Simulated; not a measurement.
Method: DFT PBE, scalar-relativistic, plane waves, PAW. Settings: cutoff 420 eV, Γ-centred meshes spaced at most about 0.3 Å⁻¹, and about 0.25 Å⁻¹ or finer for metals (2π included), Gaussian smearing. Collinear spin in cells that started with moments and kept them past the coarse steps, no spin elsewhere.

Each of these unrelaxed guesses is relaxed in cell and atoms within its symmetry. A guess keeps its type if space group and coordination stay and the shape of the cell changes little (axis ratios within about 15 %, angles within 6°); the volume may change.

1. Ga3BSb2

```
CELL_PARAMETERS angstrom
5.09124 0.00000 0.00000
-2.54562 4.40915 0.00000
0.00000 0.00000 6.07186
ATOMIC_POSITIONS crystal
Ga 0.33333 0.66667 0.72830
Ga 0.66667 0.33333 0.27170
Ga 0.00000 0.00000 0.00000
B 0.00000 0.00000 0.50000
Sb 0.33333 0.66667 0.23351
Sb 0.66667 0.33333 0.76649
```

2. Ga3BSb2

```
CELL_PARAMETERS angstrom
2.89955 1.67406 4.32368
-2.89955 1.67406 4.32368
0.00000 -3.34811 4.32368
ATOMIC_POSITIONS crystal
Ga 0.00000 0.50000 0.00000
Ga 0.50000 0.00000 0.00000
Ga 0.00000 0.00000 0.50000
B 0.00000 0.00000 0.00000
Sb 0.62707 0.62707 0.62707
Sb 0.37293 0.37293 0.37293
```

3. Mg2NiSe3 (collinear spin from parallel moments)

```
CELL_PARAMETERS angstrom
3.93053 0.00000 0.00000
-1.96526 3.40394 0.00000
0.00000 0.00000 9.62779
ATOMIC_POSITIONS crystal
Mg 0.33333 0.66667 0.66667
Mg 0.66667 0.33333 0.33333
Ni 0.00000 0.00000 0.00000
Se 0.00000 0.00000 0.50000
Se 0.33333 0.66667 0.16667
Se 0.66667 0.33333 0.83333
```

**Question.** Which guesses survive the relaxation?

**Answer.** Guess 3 keeps its type.

```tsv
guess	kept	start group	end group	V start (Å³/atom)	V end	b/a and c/a, end over start	nearest neighbours start	nearest neighbours end
1	no	P-3m1	P-3m1	22.7	20.1	1.00, 2.56	B 14, Ga 11/14, Sb 11	B 6, Ga 6, Sb 3
2	no	R-3m	R-3m	21.0	20.4	1.00, 0.78	B 6, Ga 6, Sb 16	B 6, Ga 4, Sb 4
3	yes	P-3m1	P-3m1	21.5	19.4	1.00, 0.99	Mg 6, Ni 6, Se 6	Mg 6, Ni 6, Se 6
```

Neighbours count within 15 % of an atom's shortest distance; end groups are read at 0.02 Å (0.05 Å in metals).

These runs have no spin–orbit coupling, which can matter for Sb. No Hubbard U is applied to the 3d shell of Ni. The magnetic state reached may not be the lowest. Cells relaxed within their symmetry can be saddle points.

In counts of neighbours, a slash parts the counts of unlike sites.

Run times: 3 of the runs behind this (PBE cell relaxation; inputs of 6 atoms) took 2 to 18 min of wall time each, on one thread of AMD EPYC 9R45 (Zen 5) or Intel Xeon Platinum 8488C (Sapphire Rapids). Launch command: `dft run input.yaml --threads 1 --pin off --max-ram 2560MiB --backend cpu --events-out ev --progress --plain --runs-dir out`. The hosts were shared with other jobs. The program was a development build.
